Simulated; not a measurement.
**ZrMo₂C₂: competing structures**

The calculation used DFT PBE, scalar-relativistic, plane waves, PAW. All cells share a 420 eV cutoff and Γ-centred k meshes spaced at most about 0.3 Å⁻¹ (about 0.25 or finer for metals, 2π included). No spin polarisation.

Energies over the elements count from the elements' standard structures at the same level, with no fitted energy shifts.

Temperature and zero-point effects are left out. Only the structures computed here compete, so a lower one can exist. The reference form of C is held partly by dispersion forces, which this level lacks.

Invented guesses were relaxed alike, and ends that match in structure were merged. ΔE counts from the first row. Coordination counts C atoms around Mo and Zr (those within 1.25 times the shortest such distance or 1.15 times the sum of covalent radii, 1.27 where that leaves under three; a plus sign parts nearer from farther groups; the shortest distance is added where it exceeds 1.18 times the sum of covalent radii; a slash parts the counts of unlike sites). The ends were matched against large subsets of the Crystallography Open Database and the Materials Project, so a missing match doesn't prove that a structure is unreported.

```csv
#,reached from,type and space group,atoms,Å³/atom,coordination,ΔE (meV/atom),gap on mesh (eV),in databases
1,CeSb2Pd2 type (P4/nmm),P4/nmm (No. 129),10,12.6,"Zr 5, Mo 4/1+4",0,0.00,no match
2,random cell,P4/mmm (No. 123),5,12.2,"Zr 8, Mo 4",70,0.00,no match
3,HoSi2Pd2 type (I4/mmm),I4/mmm (No. 139),5,14.9,"Zr 2+8, Mo 4",215,0.00,no match
4,random cell,P6/mmm (No. 191),5,17.0,"Zr 2, Mo 6",804,0.00,no match
5,random cell,I4/mmm (No. 139),5,20.4,"Zr 8 from 3.2 Å, Mo 2",1886,0.00,no match
```

The lowest: Space group P4/nmm (No. 129), tetragonal, a = 4.163 Å, c = 7.267 Å. Zr is surrounded by 5 C at 2.44–2.47 Å, 1 Mo at 2.68 Å, 4 Mo at 2.95 Å and 4 Mo at 3.15 Å; Mo on a site of symmetry -4m2 has 4 C at 2.08 Å, 8 Mo at 2.94–3.04 Å and 4 Zr at 3.15 Å; Mo on a site of symmetry 4mm has 1 C at 2.11 Å, 4 C at 2.52 Å, 1 Zr at 2.68 Å and 4 Zr at 2.95 Å; C on a site of symmetry -4m2 is surrounded by 4 Zr at 2.44 Å, 4 Mo at 2.52 Å and 4 C at 2.94 Å; around C on a site of symmetry 4mm lie 5 Mo at 2.08–2.11 Å and 1 Zr at 2.47 Å. Its energy over the elements is +0.09 eV/atom. A positive value: parting into the elements would lower its energy. An observed structure of this formula, if there is one, may be missing.

```xyz
10
Lattice="4.1633 0.0000 0.0000 0.0000 4.1633 0.0000 0.0000 0.0000 7.2673" Properties=species:S:1:pos:R:3 pbc="T T T"
Zr    0.0000    2.0816    2.3697
Zr    2.0816    0.0000    4.8976
Mo    0.0000    0.0000    0.0000
Mo    2.0816    2.0816    0.0000
Mo    0.0000    2.0816    5.0546
Mo    2.0816    0.0000    2.2127
C     0.0000    0.0000    3.6337
C     2.0816    2.0816    3.6337
C     0.0000    2.0816    7.1622
C     2.0816    0.0000    0.1052
```

The second: Space group P4/mmm (No. 123), tetragonal, a = 3.629 Å, c = 4.614 Å. Around Zr lie 8 C at 2.67 Å and 8 Mo at 2.93 Å; Mo is surrounded by 4 C at 2.39 Å, 4 Mo at 2.57 Å and 4 Zr at 2.93 Å; C is surrounded by 1 C at 1.51 Å, 4 Mo at 2.39 Å and 4 Zr at 2.67 Å. Counting C atoms around Mo and Zr, the first has Zr 5, Mo 4/1+4 and the second has Zr 8, Mo 4. The second holds C–C pairs (shortest 1.51 Å); in the first the shortest C–C distance is 2.94 Å. Cells relaxed within their symmetry can be saddle points. Some structure types and database cells were kept out of the candidates from the start, so a known form may be missing.
